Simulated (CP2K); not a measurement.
# PBE/SZV on Cd2TeSe: a test of settings

Which settings matter? One reference run, then one change at a time; some changes are unwise on purpose.

Method: PBE/SZV, atoms fixed, no spin polarisation, in CP2K 2026.2.

## Step 1: The starting structure

The structure is tetragonal, space group P-4m2 (No. 115). The conventional cell has a = 4.496 Å, b = 4.496 Å, c = 6.323 Å, α = 90.00°, β = 90.00°, γ = 90.00°. Around Se (site symmetry -4m2) lie 4 Cd at 2.68 Å. Cd (site symmetry 2mm) has 2 Se at 2.68 Å and 2 Te at 2.81 Å as nearest neighbours. Te (site symmetry -4m2) has 4 Cd at 2.81 Å as nearest neighbours.

As a file:

```
CELL_PARAMETERS angstrom
4.49609 0.00000 0.00000
0.00000 4.49609 0.00000
0.00000 0.00000 6.32285
ATOMIC_POSITIONS crystal
Se 0.00000 0.00000 0.00000
Cd 0.00000 0.50000 0.76783
Te 0.50000 0.50000 0.50000
Cd 0.50000 0.00000 0.23217
```

The structure type (ordered alloy on zincblende lattice) is imposed and need not be the compound's stable one.

## Step 2: The reference run

A small atomic basis brings errors of its own in gap and pressure, and the grid adds noise to the pressure.

File run.inp:

```
&GLOBAL
 PROJECT run
 RUN_TYPE ENERGY_FORCE
 PRINT_LEVEL LOW
&END GLOBAL
&FORCE_EVAL
 METHOD QS
 STRESS_TENSOR ANALYTICAL
 &DFT
  BASIS_SET_FILE_NAME BASIS_MOLOPT
  POTENTIAL_FILE_NAME GTH_POTENTIALS
  &QS
   EXTRAPOLATION USE_GUESS
  &END QS
  &MGRID
   CUTOFF 350
   REL_CUTOFF 50
  &END MGRID
  &XC
   &XC_FUNCTIONAL PBE
   &END XC_FUNCTIONAL
  &END XC
  &KPOINTS
   SCHEME MONKHORST-PACK 5 5 3
   SYMMETRY F
   FULL_GRID F
  &END KPOINTS
  &SCF
   ADDED_MOS 10
   EPS_SCF 1e-6
   MAX_SCF 80
   &DIAGONALIZATION
   &END DIAGONALIZATION
   &MIXING
    METHOD BROYDEN_MIXING
    ALPHA 0.3
   &END MIXING
   &SMEAR
    METHOD FERMI_DIRAC
    ELECTRONIC_TEMPERATURE [K] 232
   &END SMEAR
   &PRINT
    &ITERATION_INFO
    &END ITERATION_INFO
   &END PRINT
  &END SCF
  &PRINT
   &BAND_STRUCTURE
    FILE_NAME bands.bs
    ADDED_MOS 6
    &KPOINT_SET
     UNITS B_VECTOR
     SPECIAL_POINT 0.00000000 0.00000000 0.00000000
     NPOINTS 0
    &END KPOINT_SET
    &KPOINT_SET
     UNITS B_VECTOR
     SPECIAL_POINT 0.00000000 0.50000000 0.00000000
     NPOINTS 0
    &END KPOINT_SET
    &KPOINT_SET
     UNITS B_VECTOR
     SPECIAL_POINT 0.50000000 0.50000000 0.00000000
     NPOINTS 0
    &END KPOINT_SET
    &KPOINT_SET
     UNITS B_VECTOR
     SPECIAL_POINT 0.00000000 0.00000000 0.50000000
     NPOINTS 0
    &END KPOINT_SET
    &KPOINT_SET
     UNITS B_VECTOR
     SPECIAL_POINT 0.00000000 0.50000000 0.50000000
     NPOINTS 0
    &END KPOINT_SET
    &KPOINT_SET
     UNITS B_VECTOR
     SPECIAL_POINT 0.50000000 0.50000000 0.50000000
     NPOINTS 0
    &END KPOINT_SET
   &END BAND_STRUCTURE
  &END PRINT
 &END DFT
 &SUBSYS
  &CELL
   A 4.49608695 0.00000000 0.00000000
   B -0.00000000 4.49608695 0.00000000
   C 0.00000000 0.00000000 6.32285459
  &END CELL
  &COORD
   SCALED
   Se -0.00000000 -0.00000000 0.00000000
   Cd 0.00000000 0.50000000 0.76782674
   Te 0.50000000 0.50000000 0.50000000
   Cd 0.50000000 0.00000000 0.23217326
  &END COORD
  &KIND Se
   BASIS_SET SZV-MOLOPT-SR-GTH
   POTENTIAL GTH-PBE
  &END KIND
  &KIND Cd
   BASIS_SET SZV-MOLOPT-SR-GTH
   POTENTIAL GTH-PBE
  &END KIND
  &KIND Te
   BASIS_SET SZV-MOLOPT-SR-GTH
   POTENTIAL GTH-PBE
  &END KIND
 &END SUBSYS
 &PRINT
  &STRESS_TENSOR
  &END STRESS_TENSOR
  &FORCES
  &END FORCES
 &END PRINT
&END FORCE_EVAL
```

Started as:

```bash
$ cp2k.psmp -i run.inp
```

Standard output, cut to the lines that bear on the results:

```text
CP2K| version string:                                       CP2K version 2026.2
[...]
                             - Atoms:                                          4
[...]
                             - Spherical basis functions:                     26
[...]
 Number of electrons:                                                         36
[...]
     1 NoMix/Diag. 0.30E+00    0.3     1.42080947      -109.8434708766 -1.10E+02
[...]
    14 Broy./Diag. 0.30E+00    0.4     0.00000062      -109.7725854397  7.37E-06
  *** SCF run converged in    14 steps ***
[...]
  Overlap energy of the core charge distribution:               0.00000000201648
  Self energy of the core charge distribution:               -185.28925146544447
  Core Hamiltonian energy:                                     56.63080987266436
  Hartree energy:                                              36.08496189708644
  Exchange-correlation energy:                                -17.19910574599081
  Electronic entropic energy:                                  -0.00000000001353
  Fermi energy:                                                 0.12436416341353
  Total energy:                                              -109.77258543968152
  Total energy (extrapolated to T->0):                       -109.77258543967476
[...]
 ENERGY| Total FORCE_EVAL ( QS ) energy [hartree]           -109.772581617233897
 FORCES| Atomic forces [hartree/bohr]
 FORCES|   Atom     x               y               z               |f|
 FORCES|      1  9.36795695E-11  1.70390267E-10  6.05468622E-09   6.05780769E-09
 FORCES|      2  1.03130299E-09 -8.58132233E-10 -1.63156719E-03   1.63156719E-03
 FORCES|      3 -1.12371903E-10 -1.31566503E-10 -2.55101132E-08   2.55106999E-08
 FORCES|      4 -8.30808919E-10  1.03091029E-09  1.63158658E-03   1.63158658E-03
 FORCES| Sum     1.81801742E-10  2.11601821E-10 -5.98996993E-11
 FORCES| Total atomic force                                       2.85333451E-10
 STRESS| Analytical stress tensor [bar]
 STRESS|                        x                   y                   z
 STRESS|      x        3.80211340038E+04  -2.67170638322E-04   2.91798385304E-04
 STRESS|      y       -2.67170638322E-04   3.80211726349E+04  -1.92058067512E-04
 STRESS|      z        2.91798385304E-04  -1.92058067512E-04   3.71323645299E+04
 STRESS| 1/3 Trace                                             3.77248903895E+04
 STRESS| Determinant                                           5.36788469266E+13
[...]
```

Wall time 6.5 s (2 threads of Arm Neoverse N1, shared host); peak memory 0.26 GiB.

Gap 0.73 eV; pressure 3.8 GPa.

## Step 3: Change: CUTOFF = 120

run.inp, as its differences from that of step 2:

```diff
@@ -15,3 +15,3 @@
   &MGRID
-   CUTOFF 350
+   CUTOFF 120
    REL_CUTOFF 50
```

Started as:

```bash
$ cp2k.psmp -i run.inp
```

Standard output, cut to the lines that bear on the results:

```text
CP2K| version string:                                       CP2K version 2026.2
[...]
                             - Atoms:                                          4
[...]
                             - Spherical basis functions:                     26
[...]
 Number of electrons:                                                         36
[...]
     1 NoMix/Diag. 0.30E+00    0.2     1.42107484      -109.8447204388 -1.10E+02
[...]
    14 Broy./Diag. 0.30E+00    0.3     0.00000062      -109.7738270924  7.42E-06
  *** SCF run converged in    14 steps ***
[...]
  Overlap energy of the core charge distribution:               0.00000000201648
  Self energy of the core charge distribution:               -185.28925146544447
  Core Hamiltonian energy:                                     56.63157678099431
  Hartree energy:                                              36.08436970463003
  Exchange-correlation energy:                                -17.20052211463238
  Electronic entropic energy:                                  -0.00000000001335
  Fermi energy:                                                 0.12441953566229
  Total energy:                                              -109.77382709244934
  Total energy (extrapolated to T->0):                       -109.77382709244266
[...]
 ENERGY| Total FORCE_EVAL ( QS ) energy [hartree]           -109.773823253660183
 FORCES| Atomic forces [hartree/bohr]
 FORCES|   Atom     x               y               z               |f|
 FORCES|      1  5.95947562E-11  1.36596631E-10  6.04794391E-09   6.04977980E-09
 FORCES|      2  6.74861068E-10 -9.72301503E-11  6.01732267E-03   6.01732267E-03
 FORCES|      3 -7.24348616E-11 -9.48689628E-11 -2.54525041E-08   2.54527840E-08
 FORCES|      4 -4.85578659E-11  6.73958626E-10 -6.01730324E-03   6.01730324E-03
 FORCES| Sum     6.13463096E-10  6.18456143E-10  2.46094551E-11
 FORCES| Total atomic force                                       8.71453152E-10
[...]
```

Wall time 4.6 s (2 threads of Arm Neoverse N1, shared host); peak memory 0.17 GiB.

Against the reference run the gap moves by 0.00 eV and the energy by -8.4 meV/atom.

## Step 4: Change: EPS_SCF = 1e-4

run.inp, as its differences from that of step 3:

```diff
@@ -15,3 +15,3 @@
   &MGRID
-   CUTOFF 120
+   CUTOFF 350
    REL_CUTOFF 50
@@ -29,3 +29,3 @@
    ADDED_MOS 10
-   EPS_SCF 1e-6
+   EPS_SCF 1e-4
    MAX_SCF 80
```

Started as:

```bash
$ cp2k.psmp -i run.inp
```

Standard output, cut to the lines that bear on the results:

```text
CP2K| version string:                                       CP2K version 2026.2
[...]
                             - Atoms:                                          4
[...]
                             - Spherical basis functions:                     26
[...]
 Number of electrons:                                                         36
[...]
     1 NoMix/Diag. 0.30E+00    0.3     1.42080947      -109.8434708766 -1.10E+02
[...]
     9 Broy./Diag. 0.30E+00    0.4     0.00000914      -109.7723822280 -1.03E-04
  *** SCF run converged in     9 steps ***
[...]
  Overlap energy of the core charge distribution:               0.00000000201648
  Self energy of the core charge distribution:               -185.28925146544447
  Core Hamiltonian energy:                                     56.63081929123823
  Hartree energy:                                              36.08512899219621
  Exchange-correlation energy:                                -17.19907904795780
  Electronic entropic energy:                                  -0.00000000001352
  Fermi energy:                                                 0.12436328376061
  Total energy:                                              -109.77238222796484
  Total energy (extrapolated to T->0):                       -109.77238222795808
[...]
 ENERGY| Total FORCE_EVAL ( QS ) energy [hartree]           -109.772581617021828
 FORCES| Atomic forces [hartree/bohr]
 FORCES|   Atom     x               y               z               |f|
 FORCES|      1  9.36831364E-11  1.70393492E-10  6.05394219E-09   6.05706418E-09
 FORCES|      2  1.03130560E-09 -8.58128112E-10 -1.63065444E-03   1.63065444E-03
 FORCES|      3 -1.12373554E-10 -1.31568562E-10 -2.55090519E-08   2.55096388E-08
 FORCES|      4 -8.30807023E-10  1.03091292E-09  1.63067384E-03   1.63067384E-03
 FORCES| Sum     1.81808155E-10  2.11609742E-10 -5.96182827E-11
 FORCES| Total atomic force                                       2.85284468E-10
[...]
```

It took 4.6 s on 2 threads of Arm Neoverse N1, shared host; peak memory 0.26 GiB.

Against the reference run the gap moves by 0.00 eV and the energy by 0.0 meV/atom.

## Step 5: Change: ELECTRONIC_TEMPERATURE = 50

run.inp, as its differences from that of step 4:

```diff
@@ -29,3 +29,3 @@
    ADDED_MOS 10
-   EPS_SCF 1e-4
+   EPS_SCF 1e-6
    MAX_SCF 80
@@ -39,3 +39,3 @@
     METHOD FERMI_DIRAC
-    ELECTRONIC_TEMPERATURE [K] 232
+    ELECTRONIC_TEMPERATURE [K] 50
    &END SMEAR
```

Started as:

```bash
$ cp2k.psmp -i run.inp
```

Standard output, cut to the lines that bear on the results:

```text
CP2K| version string:                                       CP2K version 2026.2
[...]
                             - Atoms:                                          4
[...]
                             - Spherical basis functions:                     26
[...]
 Number of electrons:                                                         36
[...]
     1 NoMix/Diag. 0.30E+00    0.3     1.42080947      -109.8434708766 -1.10E+02
[...]
    14 Broy./Diag. 0.30E+00    0.4     0.00000062      -109.7725854397  7.37E-06
  *** SCF run converged in    14 steps ***
[...]
  Overlap energy of the core charge distribution:               0.00000000201648
  Self energy of the core charge distribution:               -185.28925146544447
  Core Hamiltonian energy:                                     56.63080987273117
  Hartree energy:                                              36.08496189703495
  Exchange-correlation energy:                                -17.19910574601888
  Electronic entropic energy:                                  -0.00000000000000
  Fermi energy:                                                 0.13309436565171
  Total energy:                                              -109.77258543968074
  Total energy (extrapolated to T->0):                       -109.77258543968074
[...]
 ENERGY| Total FORCE_EVAL ( QS ) energy [hartree]           -109.772581617232873
 FORCES| Atomic forces [hartree/bohr]
 FORCES|   Atom     x               y               z               |f|
 FORCES|      1  9.36793958E-11  1.70389507E-10  6.05468342E-09   6.05780486E-09
 FORCES|      2  1.03130331E-09 -8.58132688E-10 -1.63156720E-03   1.63156720E-03
 FORCES|      3 -1.12372461E-10 -1.31566401E-10 -2.55101112E-08   2.55106980E-08
 FORCES|      4 -8.30808896E-10  1.03090742E-09  1.63158659E-03   1.63158659E-03
 FORCES| Sum     1.81801347E-10  2.11597841E-10 -5.98968830E-11
 FORCES| Total atomic force                                       2.85329656E-10
[...]
```

Run time: 6.5 s. Hardware: 2 threads of Arm Neoverse N1, shared host; peak memory 0.26 GiB.

Against the reference run the gap moves by 0.00 eV and the energy by 0.0 meV/atom.

## Step 6: Change: XC_FUNCTIONAL = PADE

run.inp, as its differences from that of step 5:

```diff
@@ -19,3 +19,3 @@
   &XC
-   &XC_FUNCTIONAL PBE
+   &XC_FUNCTIONAL PADE
    &END XC_FUNCTIONAL
@@ -39,3 +39,3 @@
     METHOD FERMI_DIRAC
-    ELECTRONIC_TEMPERATURE [K] 50
+    ELECTRONIC_TEMPERATURE [K] 232
    &END SMEAR
```

Started as:

```bash
$ cp2k.psmp -i run.inp
```

Standard output, cut to the lines that bear on the results:

```text
CP2K| version string:                                       CP2K version 2026.2
[...]
                             - Atoms:                                          4
[...]
                             - Spherical basis functions:                     26
[...]
 Number of electrons:                                                         36
[...]
     1 NoMix/Diag. 0.30E+00    0.2     1.34677118      -109.5625038931 -1.10E+02
[...]
    13 Broy./Diag. 0.30E+00    0.3     0.00000065      -109.4925530116 -2.06E-06
  *** SCF run converged in    13 steps ***
[...]
  Overlap energy of the core charge distribution:               0.00000000201648
  Self energy of the core charge distribution:               -185.28925146544447
  Core Hamiltonian energy:                                     56.50058030298766
  Hartree energy:                                              36.19046059047874
  Exchange-correlation energy:                                -16.89434243719753
  Electronic entropic energy:                                  -0.00000000445648
  Fermi energy:                                                 0.11840485106001
  Total energy:                                              -109.49255301161536
  Total energy (extrapolated to T->0):                       -109.49255300938712
[...]
 ENERGY| Total FORCE_EVAL ( QS ) energy [hartree]           -109.492552072707980
 FORCES| Atomic forces [hartree/bohr]
 FORCES|   Atom     x               y               z               |f|
 FORCES|      1  9.41202266E-11  1.67259272E-10  6.29362312E-09   6.29654876E-09
 FORCES|      2  1.09123899E-09 -9.21799255E-10 -1.36382245E-03   1.36382245E-03
 FORCES|      3 -1.15424718E-10 -1.33663848E-10 -2.44092867E-08   2.44099256E-08
 FORCES|      4 -8.95295738E-10  1.09090429E-09  1.36384056E-03   1.36384056E-03
 FORCES| Sum     1.74638764E-10  2.02700460E-10 -2.14625019E-12
 FORCES| Total atomic force                                       2.67564536E-10
[...]
```

Run time: 5.2 s. Hardware: 2 threads of Arm Neoverse N1, shared host; peak memory 0.25 GiB.

Totals of another method or basis aren't compared here.

## Step 7: Change: KPOINTS = 7x7x7

run.inp, as its differences from that of step 6:

```diff
@@ -19,3 +19,3 @@
   &XC
-   &XC_FUNCTIONAL PADE
+   &XC_FUNCTIONAL PBE
    &END XC_FUNCTIONAL
@@ -23,3 +23,3 @@
   &KPOINTS
-   SCHEME MONKHORST-PACK 5 5 3
+   SCHEME MONKHORST-PACK 7 7 7
    SYMMETRY F
```

Started as:

```bash
$ cp2k.psmp -i run.inp
```

Standard output, cut to the lines that bear on the results:

```text
CP2K| version string:                                       CP2K version 2026.2
[...]
                             - Atoms:                                          4
[...]
                             - Spherical basis functions:                     26
[...]
 Number of electrons:                                                         36
[...]
     1 NoMix/Diag. 0.30E+00    0.6     1.41790614      -109.8434708766 -1.10E+02
[...]
    14 Broy./Diag. 0.30E+00    0.7     0.00000060      -109.7729643016  7.38E-06
  *** SCF run converged in    14 steps ***
[...]
  Overlap energy of the core charge distribution:               0.00000000201648
  Self energy of the core charge distribution:               -185.28925146544447
  Core Hamiltonian energy:                                     56.62874882205886
  Hartree energy:                                              36.08611773523006
  Exchange-correlation energy:                                -17.19857939544080
  Electronic entropic energy:                                  -0.00000000000296
  Fermi energy:                                                 0.12426418063252
  Total energy:                                              -109.77296430158280
  Total energy (extrapolated to T->0):                       -109.77296430158133
[...]
 ENERGY| Total FORCE_EVAL ( QS ) energy [hartree]           -109.772960605675706
 FORCES| Atomic forces [hartree/bohr]
 FORCES|   Atom     x               y               z               |f|
 FORCES|      1  9.36886752E-11  1.70321127E-10  6.08709010E-09   6.09019316E-09
 FORCES|      2  1.03123924E-09 -8.58066556E-10 -1.58842860E-03   1.58842860E-03
 FORCES|      3 -1.12649474E-10 -1.31809399E-10 -2.46825980E-08   2.46832070E-08
 FORCES|      4 -8.30778624E-10  1.03083411E-09  1.58844723E-03   1.58844723E-03
 FORCES| Sum     1.81499818E-10  2.11279283E-10  3.66614651E-11
 FORCES| Total atomic force                                       2.80936260E-10
[...]
```

Wall time 11 s (2 threads of Arm Neoverse N1, shared host); peak memory 0.26 GiB.

Against the reference run the gap moves by 0.00 eV and the energy by -2.6 meV/atom.

## Step 8: Change: BASIS_SET = DZVP-MOLOPT-GTH

run.inp, as its differences from that of step 7:

```diff
@@ -23,3 +23,3 @@
   &KPOINTS
-   SCHEME MONKHORST-PACK 7 7 7
+   SCHEME MONKHORST-PACK 5 5 3
    SYMMETRY F
@@ -97,3 +97,3 @@
   &KIND Se
-   BASIS_SET SZV-MOLOPT-SR-GTH
+   BASIS_SET DZVP-MOLOPT-GTH
    POTENTIAL GTH-PBE
@@ -101,3 +101,3 @@
   &KIND Cd
-   BASIS_SET SZV-MOLOPT-SR-GTH
+   BASIS_SET DZVP-MOLOPT-GTH
    POTENTIAL GTH-PBE
@@ -105,3 +105,3 @@
   &KIND Te
-   BASIS_SET SZV-MOLOPT-SR-GTH
+   BASIS_SET DZVP-MOLOPT-GTH
    POTENTIAL GTH-PBE
```

Started as:

```bash
$ cp2k.psmp -i run.inp
```

Standard output:

```text
[... start of the log left out ...]
 * /| |                                                                        *
 *******************************************************************************

 ===== Routine Calling Stack =====

            3 read_qs_kind
            2 create_qs_kind_set
            1 CP2K

Program received signal SIGABRT: Process abort signal.

Backtrace for this error:
#0  0x5b8b81e2f957 in ???
#1  0x5b8ba26e4cac in __pthread_kill_implementation
#2  0x5b8ba268bfb7 in raise
#3  0x5b8ba2675d37 in abort
#4  0x5b8b82502d83 in ???
#5  0x5b8b82504297 in ???
#6  0x5b8b8245551b in ???
#7  0x5b8b8213c01b in ???
#8  0x5b8b82144daf in ???
#9  0x5b8b82217903 in ???
#10  0x5b8b820d3803 in ???
#11  0x5b8b81ed546f in ???
#12  0x5b8b827b6783 in ???
#13  0x5b8b827b9d0b in ???
#14  0x5b8b81ed0db3 in ???
#15  0x5b8b81ecef13 in ???
#16  0x5b8ba2676573 in __libc_start_call_main
#17  0x5b8ba2676657 in __libc_start_main_impl
#18  0x5b8b81ecf06f in ???
#19  0xffffffffffffffff in ???
```

It took 0.4 s on 2 threads of Arm Neoverse N1, shared host; peak memory 0.13 GiB.

The program refused the job.

## Step 9: Results

| change | ends | gap (eV) | energy (meV/atom) | pressure (GPa) | time |
| --- | --- | --- | --- | --- | --- |
| none | converged | 0.73 | 0 | 3.8 | 6.5 s |
| CUTOFF = 120 | converged | 0.00 | -8.4 | +0.3 | 4.6 s |
| EPS_SCF = 1e-4 | converged | 0.00 | 0.0 | 0.0 | 4.6 s |
| ELECTRONIC_TEMPERATURE = 50 | converged | 0.00 | 0.0 | 0.0 | 6.5 s |
| XC_FUNCTIONAL = PADE | converged | -0.25 | – | -2.7 | 5.2 s |
| KPOINTS = 7x7x7 | converged | 0.00 | -2.6 | 0.0 | 11 s |
| BASIS_SET = DZVP-MOLOPT-GTH | refused | – | – | – | 0.4 s |

The first row holds values, the others changes from it. Keys are the program's: temperature in eV (tblite) or K (CP2K), cutoffs in Ry, CUTOFP in Å. Among the numerical settings, CUTOFF = 120 moves the energy most (-8.4 meV/atom). 1 of the 6 changes gave no result. The changed runs test settings; they are no properties of the crystal.
